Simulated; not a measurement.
# B: one candidate of a structure search, part 2 of 2

Aim: relax a trial structure of B and see where it ends.

DFT PBE, scalar-relativistic, plane waves, PAW.

**4. Relaxation on the finer mesh**

The end of the coarse run is made exact in the group found at a tolerance of 0.06 Å and reduced to its primitive cell.

input.yaml

```yaml
crystal:
  lattice:
    - [-1.7839752935, 1.7839752935, 1.7839752935]
    - [1.7839752935, -1.7839752935, 1.7839752935]
    - [1.7839752935, 1.7839752935, -1.7839752935]
  atoms:
    - { symbol: B, position: [0.5, 0.0, 0.5] }
    - { symbol: B, position: [0.5, 0.5, 0.0] }
    - { symbol: B, position: [0.0, 0.5, 0.5] }
basis:
  ecutwfc: 420
kpoints:
  mp_grid: { grid: [18, 18, 18] }
hamiltonian:
  xc: pbe
scf:
  occupations: { method: gaussian, width: 0.1 }
output:
  forces: true
  stress: true
  eigenvalues: true
relax:
  adjacent_minimum: "off"
  f_tol: 0.01
  max_steps: 80
  cell: { stress_tol: 0.05 }
```

The run is started by

```sh
$ dft run input.yaml --threads 1 --pin off --max-ram 2560MiB --backend cpu --events-out ev --progress --plain --runs-dir out
```

Standard output:

```text
Warning: RAYON_NUM_THREADS=1 ignored (pool sized by the plan → 1); use --threads N
Engine: dft, aarch64-unknown-linux-gnu
Pseudopotentials: kind: paw
Pseudopotential: B, paw, valence charge 3, recommended cutoff 420 eV (normal), B.paw
Functional definition: PBE
  parameter kappa = 0.804
  parameter beta = 0.06672455060314922
  exchange = pbe_x(kappa = kappa, mu = beta*pi^2/3)
  correlation = pbe_c(beta = beta)
Crystal: 3 atoms, lattice volume = 22.710 Å³
Basis set: ecut = 420 eV, 429 PW (Γ), exchange–correlation on 48×48×48 points (8 copies of the dense FFT grid, shifted against one another)
Bands: 9, of which v1, the nominal top of the filled ones, is band 5 counted from 1 (4 counted from 0)
Symmetry: 48 space group operations
Space group: Im-3m (ITA 229), of the structure as read, at distance tolerance 2.8e-5 Å
k-points: 195 of 5832
Non-local potential: B, projectors of the file, l = 0: 2, l = 1: 2, l = 2: 1
PAW form: soft (Blöchl's): semilocal exchange-correlation on the pseudo side does not see the compensation charge
PAW one-centre angular grid: B, 110 points (default); XC on 64 Gauss nodes
Initial density: superposition of atomic densities (neutral atoms: chi_scale 0, normalization atom), corrected by the library's trained network
Initial wavefunctions: pseudopotential atomic-orbital guess
Functional: x = pbe(κ = 0.804, μ = 0.2195149727645171), c = pbe(β = 0.06672455060314922)
SCF iter   1: F=—  HF=-464.477574 eV  |F-HF|=—  |Δ(HF+E_count)|=         —  Δρ=5.41e-3  dr2=5.80e-3  ethr=1.77e-3  ⟨swp⟩=4.6  Hψ=10547  notcnv=0
preconditioner: auto → none  [metal: Δε(μ)=0.007 eV  Ē_g=11.557 eV  σ=0.100 eV  W_gap=0.04  n_scr=0 (ndim 8)  ℏωp=23.4 eV  f_vac=0.000  D(μ)=0.92/eV (n_scr^D=12)]
SCF iter   2: F=—  HF=-464.476576 eV  |F-HF|=—  |Δ(HF+E_count)|=   9.99e-4  Δρ=2.36e-3  dr2=8.88e-4  ethr=6.45e-5  ⟨swp⟩=1.0  Hψ=3315  notcnv=0
SCF iter   3: F=—  HF=-464.476670 eV  |F-HF|=—  |Δ(HF+E_count)|=   9.42e-5  Δρ=3.48e-4  dr2=9.48e-6  ethr=9.87e-6  ⟨swp⟩=2.0  Hψ=2567  notcnv=0
SCF iter   4: F=—  HF=-464.476680 eV  |F-HF|=—  |Δ(HF+E_count)|=   9.70e-6  Δρ=1.39e-5  dr2=3.97e-8  ethr=1.05e-7  ⟨swp⟩=2.2  Hψ=2539  notcnv=0
iter 5 did not close the SCF: its close was put off for the readings that it lacked (scf_convergence_deferred on its scf_iter line)
SCF iter   5: F=-464.476680 eV  HF=-464.476680 eV  |F-HF|=1.57e-10  |Δ(HF+E_count)|=   3.44e-9  Δρ=1.46e-6  dr2=1.50e-10  ethr=4.41e-10  ⟨swp⟩=2.2  Hψ=2550  notcnv=0
SCF iter   6: F=-464.476680 eV  HF=-464.476680 eV  |F-HF|=6.82e-13  |Δ(HF+E_count)|=  1.65e-10  Δρ=7.14e-8  dr2=2.91e-13  ethr=1.67e-12  ⟨swp⟩=2.2  Hψ=6163  notcnv=0
SCF 1 converged in 6 iterations: F = -464.476680 eV  dr2 = 2.91e-13
relax step   1: F+E_penalty+E_count = -464.47667969 eV  Δ(F+E_penalty+E_count) = +0.000e0 eV  max|allowed force component| = 4.948e-31 eV/Å  Δτ_max = 0.0000 Å  P = -0.216 GPa  Ω = 22.710 Å³  (6 SCF iters, dr2 threshold 1.00e-7 eV, accepted)
Crystal: 3 atoms, lattice volume = 22.696 Å³
Initial density: handed on by an earlier stage of this run
Initial wavefunctions: those handed on with the density
iter 1 solved again at ethr=1.86e-8 eV; its pass at ethr=3.10e-3 eV (dr2=1.67e-6 eV) is discarded
SCF iter   1: F=—  HF=-464.476720 eV  |F-HF|=—  |Δ(HF+E_count)|=         —  Δρ=8.08e-5  dr2=1.67e-6  ethr=1.86e-8  ⟨swp⟩=1.0  Hψ=13356  notcnv=0
preconditioner: auto → none  [metal: Δε(μ)=0.039 eV  Ē_g=11.558 eV  σ=0.100 eV  W_gap=0.21  n_scr=0 (ndim 8)  ℏωp=23.4 eV  f_vac=0.000  D(μ)=0.94/eV (n_scr^D=12)]
SCF iter   2: F=—  HF=-464.476720 eV  |F-HF|=—  |Δ(HF+E_count)|=   6.07e-8  Δρ=2.69e-5  dr2=1.77e-7  ethr=1.86e-8  ⟨swp⟩=1.2  Hψ=1850  notcnv=0
SCF iter   3: F=-464.476720 eV  HF=-464.476720 eV  |F-HF|=2.05e-10  |Δ(HF+E_count)|=   6.87e-8  Δρ=2.47e-6  dr2=4.10e-10  ethr=1.30e-9  ⟨swp⟩=4.0  Hψ=5080  notcnv=0
SCF 2 converged in 3 iterations: F = -464.476720 eV  dr2 = 4.10e-10
relax step   2: F+E_penalty+E_count = -464.47672019 eV  Δ(F+E_penalty+E_count) = -4.050e-5 eV  max|allowed force component| = 3.607e-31 eV/Å  Δτ_max = 0.0000 Å  P = -0.084 GPa  Ω = 22.696 Å³  energy of the carried Pulay correction = +2.689e-5 eV  (3 SCF iters, dr2 threshold 1.17e-7 eV, accepted)
Crystal: 3 atoms, lattice volume = 22.687 Å³
iter 1 solved again at ethr=7.79e-9 eV; its pass at ethr=3.10e-3 eV (dr2=7.01e-7 eV) is discarded
SCF iter   1: F=—  HF=-464.476740 eV  |F-HF|=—  |Δ(HF+E_count)|=         —  Δρ=5.25e-5  dr2=7.02e-7  ethr=7.79e-9  ⟨swp⟩=1.0  Hψ=13357  notcnv=0
preconditioner: auto → none  [metal: Δε(μ)=0.040 eV  Ē_g=11.562 eV  σ=0.100 eV  W_gap=0.22  n_scr=0 (ndim 8)  ℏωp=23.4 eV  f_vac=0.000  D(μ)=0.94/eV (n_scr^D=12)]
SCF iter   2: F=—  HF=-464.476740 eV  |F-HF|=—  |Δ(HF+E_count)|=   2.74e-7  Δρ=1.77e-5  dr2=7.49e-8  ethr=7.79e-9  ⟨swp⟩=1.2  Hψ=1840  notcnv=0
SCF iter   3: F=-464.476740 eV  HF=-464.476740 eV  |F-HF|=1.25e-10  |Δ(HF+E_count)|=   2.81e-8  Δρ=1.85e-6  dr2=2.23e-10  ethr=1.98e-10  ⟨swp⟩=4.0  Hψ=5181  notcnv=0
SCF 3 converged in 3 iterations: F = -464.476740 eV  dr2 = 2.23e-10
relax step   3: F+E_penalty+E_count = -464.47673989 eV  Δ(F+E_penalty+E_count) = -1.970e-5 eV  max|allowed force component| = 2.864e-30 eV/Å  Δτ_max = 0.0000 Å  P = +0.000 GPa  Ω = 22.687 Å³  energy of the carried Pulay correction = +4.414e-5 eV  (3 SCF iters, dr2 threshold 1.78e-8 eV, accepted)
Initial wavefunctions: pseudopotential atomic-orbital guess (no wavefunctions were taken with the density)
iter 1 solved again at ethr=1.03e-8 eV; its pass at ethr=3.10e-3 eV (dr2=9.28e-7 eV) is discarded
SCF iter   1: F=—  HF=-464.476696 eV  |F-HF|=—  |Δ(HF+E_count)|=         —  Δρ=3.89e-6  dr2=5.28e-10  ethr=1.03e-8  ⟨swp⟩=3.1  Hψ=16296  notcnv=0
preconditioner: auto → none  [metal: Δε(μ)=0.040 eV  Ē_g=11.561 eV  σ=0.100 eV  W_gap=0.22  n_scr=0 (ndim 8)  ℏωp=23.4 eV  f_vac=0.000  D(μ)=0.94/eV (n_scr^D=12)]
SCF iter   2: F=—  HF=-464.476697 eV  |F-HF|=—  |Δ(HF+E_count)|=   5.14e-7  Δρ=2.02e-6  dr2=1.45e-10  ethr=5.86e-12  ⟨swp⟩=2.4  Hψ=2625  notcnv=0
SCF iter   3: F=-464.476697 eV  HF=-464.476697 eV  |F-HF|=4.55e-13  |Δ(HF+E_count)|=  4.22e-10  Δρ=5.38e-8  dr2=6.27e-13  ethr=1.00e-12  ⟨swp⟩=3.5  Hψ=7143  notcnv=0
SCF 4 converged in 3 iterations: F = -464.476697 eV  dr2 = 6.27e-13
relax step   4: F+E_penalty+E_count = -464.47669672 eV  Δ(F+E_penalty+E_count) = +4.317e-5 eV  max|allowed force component| = 3.239e-30 eV/Å  Δτ_max = 0.0000 Å  P = -0.002 GPa  Ω = 22.687 Å³  stress off target by 1.80e-3 GPa  SCF on the basis re-selected at this cell (its energy is not comparable with the rows above)  (3 SCF iters)
basis re-selected at this cell: Δ(F+E_penalty+E_count) = +4.317e-5 eV, ΔP = -0.002 GPa vs the last step (what re-selecting the basis moved, of the pressure what is left beyond the Pulay correction that the steps carried, after the strain that the cell walked since its last selection, with what the two solves' SCF thresholds leave and, on support functions, any second-order correction that the steps lacked; it is no measure of the basis error at this ecutwfc). This SCF's stress stands 1.80e-3 GPa from its target on what of the cell is left free (relax.cell.stress_tol is 5.00e-2 GPa) and its largest allowed force component is 3.24e-30 eV/Å (relax.f_tol is 1.00e-2 eV/Å): within both
SCF converged after 3 iterations
Free energy (F): -464.476697 eV
Harris-Foulkes:  -464.476697 eV  (|F-HF|=4.55e-13)
Internal energy: -464.472000 eV  (E = F + TS)
E sigma→0 (E₀):  -464.474348 eV
Entropy (-TS):   -0.004696 eV (-1.565 meV/atom)
Fermi energy:    9.518021 eV
--- Per-component energies (eV) ---
  E_band       = 28.621084
  E_kinetic    = 138.823715
  E_local      = -48.948402  (includes V_loc(G=0)·N_el)
  E_nonlocal   = 37.560925
  E_hartree    = 10.552830
  E_xc         = -94.590246
  E_vxc        = -112.091233  (∫ρ·V_xc dr)
  E_paw        = -235.567275  (= ΣΔE_a)
  E_vpaw       = -7.829579  (= ΣTr[D̂ρ^β])
  E_aug_tail   = -0.000006  (compensation charges beyond the density's cutoff)
  E_ewald      = -272.303539
  E_smearing   = -0.004696  (= −TS)
  E_closure    = -0.000000  (closes the sum)
  Σ components = -464.476697   (vs F -464.476697, Δ=0.00e0)
--- Forces (eV/Å), atoms counted from 1 ---
  atom   1  B      0.00000000     0.00000000     0.00000000
  atom   2  B      0.00000000     0.00000000     0.00000000
  atom   3  B     -0.00000000    -0.00000000     0.00000000
  max |Σ_I F_I| component: 8.14e-30 eV/Å
--- Stress (GPa, compression-positive) ---
       -0.001795      -0.000000       0.000000
        0.000000      -0.001795       0.000000
        0.000000       0.000000      -0.001795
  P = ⅓ Tr σ = -0.0018 GPa (-0.018 kbar)
--- Band table (eV; the first three rows and the last of 195) ---
  k-point 0: bands = ["-5.8940", "7.1759", "7.1759", "7.1759", "13.1335", "13.1335", "13.1335", "16.3210", "16.3210"]
  k-point 1: bands = ["-5.8361", "6.9846", "7.1044", "7.2017", "12.7930", "12.9747", "13.0975", "16.4334", "16.4586"]
  k-point 2: bands = ["-5.6627", "6.4283", "6.9071", "7.2758", "12.0707", "12.5713", "13.0139", "16.7449", "16.7460"]
  k-point 194: bands = ["2.1350", "2.1350", "2.1350", "3.6590", "3.6590", "9.7586", "16.9684", "16.9684", "16.9684"]
--- Relaxed structure (3 steps of the walk, 3 accepted, 1 SCFs on fresh bases) ---
  F+E_penalty+E_count = -464.47669672 eV   max|allowed force component| = 3.239e-30 eV/Å   (the final SCF, on the basis selected at the relaxed cell)
  cell:  # Å, volume = 22.6867 Å³
    - [-1.783351630870584, 1.783351630870584, 1.783351630870584]
    - [1.783351630870584, -1.783351630870584, 1.783351630870584]
    - [1.783351630870584, 1.783351630870584, -1.783351630870584]
  atoms:
    - { symbol: B, position: [0.49999999999999994, 6.384788482074465e-35, 0.49999999999999994] }
    - { symbol: B, position: [0.49999999999999994, 0.49999999999999994, 7.07947730810383e-35] }
    - { symbol: B, position: [-3.5429966400417726e-35, 0.49999999999999994, 0.49999999999999994] }
```

Wall time 11 s (1 thread of Arm Neoverse V1, shared host); peak memory 0.32 GiB.

Step by step:

```csv
step,E - E(step 1) (eV/cell),largest force component (eV/Å),pressure (GPa),volume (Å³)
1,0.0000,0.0000,-0.22,22.71
2,0.0000,0.0000,-0.08,22.70
3,-0.0001,0.0000,0.00,22.69
4,0.0000,0.0000,0.00,22.69
```

Step 1 is the start. Step 4 repeats the geometry before it on a plane-wave basis chosen anew for that cell, so its energy need not be comparable with the rows above.

Lengths and angles in the start's conventional setting:

|  | before | after | change |
| --- | --- | --- | --- |
| a (Å) | 3.568 | 3.567 | 0.0 % |
| b (Å) | 3.568 | 3.567 | 0.0 % |
| c (Å) | 3.568 | 3.567 | 0.0 % |
| volume (Å³/atom) | 7.57 | 7.56 | -0.1 % |
| shortest distance (Å) | 1.784 | 1.783 | 0.0 % |
| space group (0.01 Å) | Im-3m | Im-3m | same |

Forces and stress were held to the start's 48 operations: a distortion of lower symmetry was not tested.

**5. Changed: xc_grid 3**

input.yaml

```yaml
crystal:
  lattice:
    - [-1.7833516309, 1.7833516309, 1.7833516309]
    - [1.7833516309, -1.7833516309, 1.7833516309]
    - [1.7833516309, 1.7833516309, -1.7833516309]
  atoms:
    - { symbol: B, position: [0.5, 0.0, 0.5] }
    - { symbol: B, position: [0.5, 0.5, 0.0] }
    - { symbol: B, position: [0.0, 0.5, 0.5] }
basis:
  ecutwfc: 420
  xc_grid: 3
kpoints:
  mp_grid: { grid: [18, 18, 18] }
hamiltonian:
  xc: pbe
scf:
  occupations: { method: gaussian, width: 0.1 }
output:
  forces: true
  eigenvalues: true
  stress: true
```

The run is started by

```sh
$ dft run input.yaml --threads 1 --pin off --max-ram 2560MiB --backend cpu --events-out ev --progress --plain --runs-dir out
```

Standard output:

```text
Warning: RAYON_NUM_THREADS=1 ignored (pool sized by the plan → 1); use --threads N
[... 8 set-up lines as earlier in the session ...]
Crystal: 3 atoms, lattice volume = 22.687 Å³
Basis set: ecut = 420 eV, 429 PW (Γ), exchange–correlation on 72×72×72 points (27 copies of the dense FFT grid, shifted against one another)
Bands: 9, of which v1, the nominal top of the filled ones, is band 5 counted from 1 (4 counted from 0)
[... 2 set-up lines as earlier in the session ...]
k-points: 195 of 5832
[... 6 set-up lines as earlier in the session ...]
SCF iter   1: F=—  HF=-464.477595 eV  |F-HF|=—  |Δ(HF+E_count)|=         —  Δρ=5.41e-3  dr2=5.79e-3  ethr=1.77e-3  ⟨swp⟩=4.7  Hψ=10545  notcnv=0
preconditioner: auto → none  [metal: Δε(μ)=0.006 eV  Ē_g=11.566 eV  σ=0.100 eV  W_gap=0.04  n_scr=0 (ndim 8)  ℏωp=23.4 eV  f_vac=0.000  D(μ)=0.93/eV (n_scr^D=12)]
SCF iter   2: F=—  HF=-464.476595 eV  |F-HF|=—  |Δ(HF+E_count)|=   9.99e-4  Δρ=2.36e-3  dr2=8.87e-4  ethr=6.44e-5  ⟨swp⟩=1.0  Hψ=3315  notcnv=0
SCF iter   3: F=—  HF=-464.476689 eV  |F-HF|=—  |Δ(HF+E_count)|=   9.38e-5  Δρ=3.48e-4  dr2=9.46e-6  ethr=9.86e-6  ⟨swp⟩=2.0  Hψ=2567  notcnv=0
SCF iter   4: F=—  HF=-464.476698 eV  |F-HF|=—  |Δ(HF+E_count)|=   8.55e-6  Δρ=1.39e-5  dr2=3.92e-8  ethr=1.05e-7  ⟨swp⟩=2.2  Hψ=2540  notcnv=0
iter 5 did not close the SCF: its close was put off for the readings that it lacked (scf_convergence_deferred on its scf_iter line)
SCF iter   5: F=-464.476698 eV  HF=-464.476698 eV  |F-HF|=1.58e-10  |Δ(HF+E_count)|=   3.22e-9  Δρ=1.47e-6  dr2=1.52e-10  ethr=4.35e-10  ⟨swp⟩=2.2  Hψ=2547  notcnv=0
SCF iter   6: F=-464.476698 eV  HF=-464.476698 eV  |F-HF|=6.82e-13  |Δ(HF+E_count)|=  1.63e-10  Δρ=7.12e-8  dr2=2.95e-13  ethr=1.68e-12  ⟨swp⟩=2.2  Hψ=6151  notcnv=0
SCF 1 converged in 6 iterations: F = -464.476698 eV  dr2 = 2.95e-13
SCF converged after 6 iterations
Free energy (F): -464.476698 eV
Harris-Foulkes:  -464.476698 eV  (|F-HF|=6.82e-13)
Internal energy: -464.472001 eV  (E = F + TS)
E sigma→0 (E₀):  -464.474349 eV
Entropy (-TS):   -0.004696 eV (-1.565 meV/atom)
Fermi energy:    9.518021 eV
--- Per-component energies (eV) ---
  E_band       = 28.621081
  E_kinetic    = 138.823717
  E_local      = -48.948406  (includes V_loc(G=0)·N_el)
  E_nonlocal   = 37.560926
  E_hartree    = 10.552831
  E_xc         = -94.590248
  E_vxc        = -112.091232  (∫ρ·V_xc dr)
  E_paw        = -235.567276  (= ΣΔE_a)
  E_vpaw       = -7.829579  (= ΣTr[D̂ρ^β])
  E_aug_tail   = -0.000006  (compensation charges beyond the density's cutoff)
  E_ewald      = -272.303539
  E_smearing   = -0.004696  (= −TS)
  E_closure    = -0.000000  (closes the sum)
  Σ components = -464.476698   (vs F -464.476698, Δ=0.00e0)
--- Forces (eV/Å), atoms counted from 1 ---
  atom   1  B      0.00000000    -0.00000000    -0.00000000
  atom   2  B      0.00000000     0.00000000     0.00000000
  atom   3  B     -0.00000000    -0.00000000     0.00000000
  max |Σ_I F_I| component: 7.09e-31 eV/Å
--- Stress (GPa, compression-positive) ---
       -0.001796      -0.000000       0.000000
       -0.000000      -0.001796       0.000000
        0.000000       0.000000      -0.001796
  P = ⅓ Tr σ = -0.0018 GPa (-0.018 kbar)
--- Band table (eV; the first three rows and the last of 195) ---
  k-point 0: bands = ["-5.8940", "7.1759", "7.1759", "7.1759", "13.1335", "13.1335", "13.1335", "16.3210", "16.3210"]
  k-point 1: bands = ["-5.8361", "6.9846", "7.1044", "7.2017", "12.7930", "12.9747", "13.0975", "16.4334", "16.4586"]
  k-point 2: bands = ["-5.6627", "6.4283", "6.9071", "7.2758", "12.0707", "12.5713", "13.0139", "16.7449", "16.7460"]
  k-point 194: bands = ["2.1350", "2.1350", "2.1350", "3.6590", "3.6590", "9.7586", "16.9684", "16.9684", "16.9684"]
```

It took 2.4 s on 1 thread of Arm Neoverse V1, shared host; peak memory 0.31 GiB.

```
    run     ending  energy change  pressure (GPa)  gap (eV)  force (eV/Å)  cycles   time
 step 4  converged              0             0.0      0.00          0.00       -   11 s
variant  converged   0.0 meV/atom             0.0      0.00          0.00       6  2.4 s
```

Changing the numerical grids leaves the energy as it was (0.0 meV/atom).

**6. Summary of results**

The summary covers parts 1 to 2. Changes of volume or cell count from the first structure of part 1.

| quantity | value |
| --- | --- |
| symmetry at the end (tolerance 0.05 Å) | space group Im-3m (No. 229) |
| conventional cell | a = 3.567 Å, b = 3.567 Å, c = 3.567 Å, α = 90.00°, β = 90.00°, γ = 90.00° |
| volume | 7.56 Å³/atom |
| energy over the standard state | +1.09 eV/atom |
| gap on the mesh | none (metal) |

The space group Im-3m (No. 229) is kept, and the volume per atom grows by 19.6 % from the first guess. It lies above the element's standard state, so it is metastable at best. No finished test with a distortion of lower symmetry is shown, so the end may be a saddle point.
